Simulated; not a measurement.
**Relaxing osmium (diamond)**

The calculation used an electronic-structure code, DFT, RPBE, plane waves (420 eV) with PAW, scalar-relativistic. (PAW data from PBE, frozen cores regenerated.)

k-point mesh 10×10×10, Fermi-Dirac smearing 0.1 eV, no spin polarisation. Cell and atoms relax.

Starting structure:

```yaml
crystal:
  lattice:
    - [0.0, 2.6631674351, 2.6631674351]
    - [2.6631674351, 0.0, 2.6631674351]
    - [2.6631674351, 2.6631674351, 0.0]
  atoms:
    - { symbol: Os, position: [0.125, 0.125, 0.125] }
    - { symbol: Os, position: [0.875, 0.875, 0.875] }
hamiltonian:
  xc: rpbe
  pseudopotentials:
    kind: paw
    paw:
      Os: "pseudopotentials/Os.paw"
basis:
  ecutwfc: 420
  fft_grid_basis: typed
kpoints:
  mp_grid: { grid: [10, 10, 10], shift: [0, 0, 0] }
magnetization:
  spin_polarized: false
scf:
  occupations: { method: fermi_dirac, width: 0.1 }
relax:
  max_steps: 60
  f_tol: 0.01
  cell: {}
output:
  write_density: true
  write_potential: true
  elf: true
  volumetric_format: npy
```

Task: The pressure at the start is 37.8 GPa. By how much does the volume change?

Result: From 18.89 to 21.72 Å³ per atom, 15.0 %. The final cell has a = 5.581 Å.

Task: How much energy does the relaxation gain?

Result: 294.0 meV per atom.

Path of the relaxation (the plane waves are chosen anew near the end, which can shift the energy a little):

```
step  E − E(final) (meV/atom)  V (Å³/atom)  P (GPa)  max force (eV/Å)
   0                   294.04       18.888    37.77             0.000
   1                     1.12       21.788    -0.57             0.000
   2                     1.00       21.738    -0.12             0.000
   3                     0.99       21.725     0.00             0.000
   4                     0.00       21.725     0.03             0.000
```

The RPBE relaxation behind this (2 atoms in its input) took 4.9 s of wall time on 2 threads of Arm Neoverse V2. The host was shared, and the program was a development build.
